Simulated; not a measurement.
**Na2In2GeS6 — 113In NMR of the central transition**

Cell: a measured structure from the Crystallography Open Database (COD) whose atoms were relaxed with PBE, the cell held.

```cif
data_Na2In2GeS6
_symmetry_space_group_name_H-M 'Cc'
_symmetry_Int_Tables_number 9
_cell_length_a 12.1651
_cell_length_b 7.8212
_cell_length_c 12.2355
_cell_angle_alpha 90.000
_cell_angle_beta 108.655
_cell_angle_gamma 90.000
loop_
_atom_site_label
_atom_site_type_symbol
_atom_site_symmetry_multiplicity
_atom_site_Wyckoff_symbol
_atom_site_fract_x
_atom_site_fract_y
_atom_site_fract_z
Na1 Na 4 a 0.7947 0.1991 0.8307
Na3 Na 4 a 0.5134 0.0748 0.0009
In5 In 4 a 0.4750 0.5816 0.1874
In7 In 4 a 0.1605 0.0642 0.9925
Ge Ge 4 a 0.7220 0.7251 0.7469
S11 S 4 a 0.4944 0.7252 0.0159
S13 S 4 a 0.5981 0.6983 0.3747
S15 S 4 a 0.5293 0.7298 0.7003
S17 S 4 a 0.3003 0.0012 0.1903
S19 S 4 a 0.7624 0.0428 0.1589
S21 S 4 a 0.2987 0.2543 0.9366
```

One atom of each set is listed; the run and its k-mesh use a cell of 22 atoms with edges of 7.23, 7.23, 12.24 Å.

All values are calculated (DFT, r2SCAN, plane waves and PAW, scalar-relativistic, 500 eV cutoff, Γ-centred 5×5×3 k-points, Fermi–Dirac smearing 0.02 eV), not measured.

113In has I = 9/2 and Q = 761.0 mb (Pyykkö 2018); at 18.8 T its Larmor frequency is ν₀ = 176.1 MHz (from the bare nuclear moment; shielding lowers the observed one by a per cent or two). Only the quadrupole interaction is simulated: positions count from each site's isotropic chemical shift, and shift anisotropy, dipolar and J coupling are left out.

**Question.** Simulate the second-order pattern (static powder, Gaussian broadening 30 kHz) of site In5 (4 S at 2.46–2.52 Å).

**Answer.** The calculation gives C_Q = 124 MHz and η = 0.84, so ν_Q = 5.17 MHz and the centre of gravity lies at -853 ppm (-150 kHz).

| offset (kHz) | height |
| --- | --- |
| -808.2 | 0 |
| -754.1 | 10 |
| -700.0 | 29 |
| -645.9 | 31 |
| -591.8 | 32 |
| -537.7 | 34 |
| -483.6 | 36 |
| -429.5 | 38 |
| -375.4 | 41 |
| -321.3 | 44 |
| -267.3 | 48 |
| -213.2 | 54 |
| -159.1 | 62 |
| -105.0 | 78 |
| -50.9 | 96 |
| 3.2 | 88 |
| 57.3 | 100 |
| 111.4 | 58 |
| 165.5 | 35 |
| 219.6 | 31 |
| 273.7 | 28 |
| 327.8 | 26 |
| 381.9 | 9 |
| 435.9 | 0 |

The largest force is 0.3 eV/Å, so the atoms aren't at the calculated equilibrium and relaxing them would move these values. Without spin–orbit coupling (the program notes it for In) the gradients can shift by some per cent, and by up to a factor of two, as the program warns.

Time and hardware: the run behind this (22 atoms in its input) took 8.7 min of wall time on one thread of Arm Neoverse V1. The command was `dft run input.yaml --threads 1 --pin off --max-ram 3072MiB --backend cpu --events-out ev --progress --plain --runs-dir out`. The host was shared, so the time is rough. The program was a development build.
